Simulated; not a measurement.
## MgSe: quadrupole couplings from first principles

```xyz
4
Lattice="5.1879 0.0000 0.0000 0.0000 5.1879 0.0000 0.0000 0.0000 5.0965" Properties=species:S:1:pos:R:3 pbc="T T T"
Mg    0.0000    2.5939   -0.0032
Mg    2.5939    0.0000    5.0996
Se    0.0000    0.0000    0.0000
Se    2.5939    2.5939    0.0000
```

Atom numbers follow the list: Mg1, Mg2, Se3, Se4.

The cell was built from the PbO type and relaxed in the same program, and has space group P4/nmm; it needn't be a known or the stable phase.

Methods: DFT, r2SCAN, all-electron PAW with datasets made for the crystal, scalar-relativistic; DFT, r2SCAN, PAW with the program's default frozen-core files, scalar-relativistic.

For the crystal-made all-electron datasets (AE datasets): a Γ-centred 8×8×6 k mesh, Fermi–Dirac smearing of 0.03 eV, cutoff 200 eV (chosen by the program for this cell), no spin polarisation. PAW takes a cutoff of 500 eV at this cell (files made with PBE, cores remade for this functional). The runs share mesh, smearing and spin set-up.

Vzz is the principal value of largest size of the traceless field-gradient tensor, in 10²¹ V/m², and η = (Vxx − Vyy)/Vzz with |Vzz| ≥ |Vyy| ≥ |Vxx|.

```csv
site,site symmetry,"Vzz (η), AE datasets","Vzz (η), PAW"
Mg1,4mm,3.86 (η = 0.00),3.58 (η = 0.00)
Se3,-4m2,-6.34 (η = 0.00),-6.23 (η = 0.00)
```

The Cartesian tensor at Se3 from AE datasets, in 10²¹ V/m²:

```
 3.17  0.00  0.00
 0.00  3.17  0.00
 0.00  0.00 -6.34
```

Taking Q(Mg-25) = 0.199 b, what quadrupole coupling constant follows at Mg1 from AE datasets?

Cq = eQVzz/h = 24.180 MHz × 0.199 × (3.86) = 18.6 MHz.

Cost: of two timed runs behind this (inputs of 4 atoms), the shorter took 63 s of wall time and the longer 87 s, on one thread of Arm Neoverse V1. Launch command: `dft run input.yaml --threads 1 --pin off --max-ram 3072MiB --backend cpu --events-out ev --progress --plain --runs-dir out`. The hosts were shared, so the times are rough. The program was a development build.
